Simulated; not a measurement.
# ThN (PtS type): a single-point run

Aim: a sound single-point run of ThN (PtS type). The structure is shown as the input types it.

Computed with an electronic-structure code (DFT LDA, scalar-relativistic, plane waves, PAW, unless a step's input says otherwise).

### Step 1. The starting structure

Symmetry: P4_2/mmc, No. 131, tetragonal system. Conventional cell: a = 3.694 Å, b = 3.694 Å, c = 5.921 Å, α = 90.00°, β = 90.00°, γ = 90.00°. Th (site symmetry mmm) has 4 N at 2.37 Å as nearest neighbours. N (site symmetry -4m2) has 4 Th at 2.37 Å as nearest neighbours.

Structure file:

```cif
data_structure
_symmetry_space_group_name_H-M 'P 1'
_symmetry_Int_Tables_number 1
_cell_length_a 3.6939
_cell_length_b 3.6939
_cell_length_c 5.9208
_cell_angle_alpha 90.000
_cell_angle_beta 90.000
_cell_angle_gamma 90.000
_cell_volume 80.79
loop_
_atom_site_label
_atom_site_type_symbol
_atom_site_fract_x
_atom_site_fract_y
_atom_site_fract_z
_atom_site_occupancy
Th1 Th 0.00000 0.50000 0.00000 1
Th2 Th 0.50000 0.00000 0.50000 1
N1 N 0.00000 0.00000 0.25000 1
N2 N 0.00000 0.00000 0.75000 1
```

### Step 2. Running it

File input.yaml:

```yaml
crystal:
  lattice:
    - [3.6938818672, 0.0, 0.0]
    - [0.0, 3.6938818672, 0.0]
    - [0.0, 0.0, 5.9207873098]
  atoms:
    - { symbol: Th, position: [0.0, 0.5, 0.0] }
    - { symbol: Th, position: [0.5, 0.0, 0.5] }
    - { symbol: "N", position: [0.0, 0.0, 0.25] }
    - { symbol: "N", position: [0.0, 0.0, 0.75] }
basis:
  ecutwfc: 420
  ecutrho_ratio: 4
kpoints:
  mp_grid: { grid: [8, 8, 6] }
hamiltonian:
  xc: lda
scf:
  occupations: { method: gaussian, width: 0.05 }
  convergence: { dr2_threshold: 1.0e-16 }
  max_iter: 100
output:
  forces: true
  stress: true
```

The run is started by

```bash
dft run input.yaml --threads 4 --pin off --max-ram 4096MiB --backend cpu --events-out ev --progress --plain --runs-dir out
```

**Question.** How will this run end, and is anything wrong with its input?

The program finished normally. That alone doesn't make the input a sound one.

Look at the input: scf.convergence.dr2_threshold is 1.0e-16. What could go wrong: threshold needlessly tight. Once met, so tight a threshold does no harm; it costs cycles.

To check: delete scf.convergence.dr2_threshold (the default then holds).

Run times: of two timed runs behind this (inputs of 4 atoms), the shorter needed 3.8 s of wall time and the longer 14 s, on 4 threads of Arm Neoverse N1. Of these: LDA single point, 14 s. The hosts were shared with other jobs. The program was a development build.
